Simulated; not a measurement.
# Hf, bcc: geometry optimisation

These are results of DFT, RPBE, plane waves (420 eV) with PAW, scalar-relativistic, not measurements. The PAW files were generated under PBE, with cores re-solved for the functional.

k-point mesh 12×12×12, Fermi-Dirac smearing 0.1 eV, no spin polarisation. Cell and atoms relax.

Starting structure:

```yaml
crystal:
  lattice:
    - [-1.7752869173, 1.7752869173, 1.7752869173]
    - [1.7752869173, -1.7752869173, 1.7752869173]
    - [1.7752869173, 1.7752869173, -1.7752869173]
  atoms:
    - { symbol: Hf, position: [0.0, 0.0, 0.0] }
hamiltonian:
  xc: rpbe
  pseudopotentials:
    kind: paw
    paw:
      Hf: "pseudopotentials/Hf.paw"
basis:
  ecutwfc: 420
  fft_grid_basis: typed
kpoints:
  mp_grid: { grid: [12, 12, 12], shift: [0, 0, 0] }
magnetization:
  spin_polarized: false
scf:
  occupations: { method: fermi_dirac, width: 0.1 }
relax:
  max_steps: 60
  f_tol: 0.01
  cell: {}
output:
  write_density: true
  write_potential: true
  elf: true
  volumetric_format: npy
```

Task: The pressure at the start is 2.7 GPa. By how much does the volume change?

Result: From 22.38 to 23.02 Å³ per atom, 2.8 %. The final cell has a = 3.584 Å.

Task: How much energy does the relaxation gain?

Result: 5.3 meV per atom.

Time and hardware: the RPBE relaxation behind this took 5.2 s of wall time on 2 threads of Arm Neoverse V1. The host was shared, so the time is rough. The program was a development build.
